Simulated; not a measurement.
# An added C started as a split pair with an O atom in cubic perovskite KTaO3, 41 atoms, charge −1

All numbers come from an electronic-structure code (PAW, plane waves, no spin–orbit coupling) at the single k point (¼, ¼, ¼) without its symmetry partners. The atoms were relaxed with PBEsol in a fixed cell; other functionals are single points on those atoms unless said otherwise. The valence top and gap of the host come from its small cell on a dense mesh, with the band extrema sought between the mesh points, lined up by the mean potential, PBEsol gap 2.13 eV, HSE06 gap 3.59 eV. The charge correction uses an assumed dielectric constant of 200.

Relaxed structure:

```
CELL_PARAMETERS angstrom
7.97088 0.00000 0.00000
0.00000 7.97088 0.00000
0.00000 0.00000 7.97088
ATOMIC_POSITIONS crystal
K 0.00140 0.00120 0.99992
K 0.98740 0.98953 0.49993
K 0.00244 0.50264 0.99999
K 0.99271 0.51279 0.50034
K 0.49854 0.00085 0.00003
K 0.51154 0.98953 0.49979
K 0.49732 0.50264 0.99989
K 0.50792 0.51330 0.49999
Ta 0.24973 0.24866 0.24539
Ta 0.24958 0.24785 0.75352
Ta 0.24984 0.75036 0.24708
Ta 0.24961 0.74982 0.75340
Ta 0.74989 0.25168 0.24983
Ta 0.74941 0.25169 0.74964
Ta 0.74998 0.75165 0.24852
Ta 0.74977 0.75169 0.75167
O 0.25077 0.26746 0.00030
O 0.24904 0.15105 0.50212
O 0.24986 0.75223 0.00061
O 0.25010 0.75568 0.50034
O 0.75012 0.25190 0.00000
O 0.75021 0.25035 0.50007
O 0.75021 0.75091 0.00028
O 0.74999 0.75111 0.50021
O 0.99928 0.24977 0.25159
O 0.99919 0.24892 0.74844
O 0.99755 0.75271 0.25049
O 0.99718 0.75253 0.75028
O 0.50139 0.24882 0.25140
O 0.50108 0.24905 0.74807
O 0.50295 0.75260 0.25017
O 0.50287 0.75200 0.75027
O 0.25049 0.99829 0.22697
O 0.25054 0.99711 0.77331
O 0.25022 0.51029 0.23412
O 0.24974 0.51037 0.76843
O 0.75054 0.00115 0.24956
O 0.75002 0.00103 0.75088
O 0.75014 0.50102 0.24987
O 0.75017 0.50084 0.75052
C 0.25148 0.31884 0.50003
```

Chemical potentials μ are those of reference phases of the elements at zero temperature by the same functional (the usual solids, diamond for C, grey Sn, and the molecules H2, N2, O2, F2, Cl2, Br2 and S8).

```csv
functional,E(defect) − E(host) − Σ nμ + q·E_VBM (eV),monopole (eV),alignment (eV),formation energy at E_F = VBM (eV),moment (μB),"wall time, shared host"
PBEsol,8.15,0.01,0.05,8.21,1.0,16 s on NVIDIA H100 (relaxation)
HSE06,9.54,0.01,0.07,9.62,1.0,49 s on NVIDIA H100
```

**Question.** How does the monopole term follow by hand for this cubic cell?

**Answer.** q²·α·e²/(4πε₀)/(2εL) with the Madelung constant α = 2.837 and e²/4πε₀ = 14.40 eV·Å: 1 × 2.837 × 14.40 / (2 × 200 × 7.971) = 0.01 eV.

HSE06 one-electron levels near the gap (the ten most localised at most), from the host's valence top, not corrected for the charge's images:

```tsv
level (eV)	spin	filling	atoms sharing it	element of the atom with most weight
-0.24	up	1.00	10.4	O
0.00	up	1.00	10.4	O
0.01	down	1.00	10.2	O
0.01	up	1.00	10.4	O
0.03	down	1.00	10.7	O
0.38	up	1.00	7.3	O
0.44	down	1.00	7.2	O
1.74	up	1.00	6.7	C
1.92	down	1.00	6.6	C
2.95	up	1.00	4.0	C
```

The charge may sit partly in a band of the host, at the cell's one k point and not at the band edge; then the formation energy is too high and the charge correction doesn't apply as it stands.

All elements are taken at their own reference at once; growth conditions shift these energies, within the limits that competing phases set.

The ideal cubic host may itself distort, and that gain is in these energies.

One k point and a cell of this size can leave errors of several tenths of an eV in such numbers.
